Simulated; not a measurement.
Level of theory: DFT PBE, scalar-relativistic, plane waves, PAW. All cells share a 420 eV cutoff and Γ-centred k meshes spaced at most about 0.3 Å⁻¹ (about 0.25 or finer for metals, 2π included). No spin polarisation.

All energies are static (0 K, no zero-point motion).

Question: Which of these relaxed structures of TeF is the lowest in energy?
1.

```
Te F
1.0
     0.00000    2.90956    2.90956
     2.90956    0.00000    2.90956
     2.90956    2.90956    0.00000
Te F
1 1
Direct
  0.00000 0.00000 0.00000
  0.25000 0.25000 0.25000
```

2.

```
Te F
1.0
     3.20441    0.00000    0.00000
     0.00000    3.20441    0.00000
     0.00000    0.00000    4.49938
Te F
1 1
Direct
  0.50000 0.50000 0.00000
  0.50000 0.50000 0.50000
```

3.

```
Te F
1.0
     0.00000    2.74440    2.74440
     2.74440    0.00000    2.74440
     2.74440    2.74440    0.00000
Te F
1 1
Cartesian
  2.7444 2.7444 2.7444
  0.0000 0.0000 0.0000
```

4.

```
Te F
1.0
    -2.50966    2.50966    2.15281
     2.50966   -2.50966    2.15281
     2.50966    2.50966   -2.15281
Te F
1 1
Direct
  0.00000 0.00000 0.00000
  0.50000 0.50000 0.00000
```

Answer: 2. The next of these, cell 4, lies 0.43 eV/atom higher. Forms: cell 2 P4/mmm; cell 4 I4/mmm; cell 1 zinc blende type, F-43m; cell 3 rock salt type, Fm-3m. Counting F atoms around Te (those within 1.25 times the shortest such distance or 1.15 times the sum of covalent radii; the shortest distance is added where it is long for a bond): cell 2 has Te 2; cell 4 has Te 2; cell 1 has Te 4 from 2.5 Å; cell 3 has Te 6 from 2.7 Å. All come from invented guesses.

For metals, differences of a few meV/atom aren't resolved. No dispersion correction is applied, so the spacing and binding between layers, chains or molecules are poorly described (I4/mmm), and this can change margins and order among such cells. Spin–orbit coupling, which can matter for Te, is left out. In P4/mmm, I4/mmm, F-43m, Fm-3m an odd number of electrons in the primitive cell allows no gap without spin; a larger cell or a magnetic state could open one. Cells relaxed within their symmetry can be saddle points. Some structure types and database cells were kept out of the candidates from the start, so a known form may be missing.
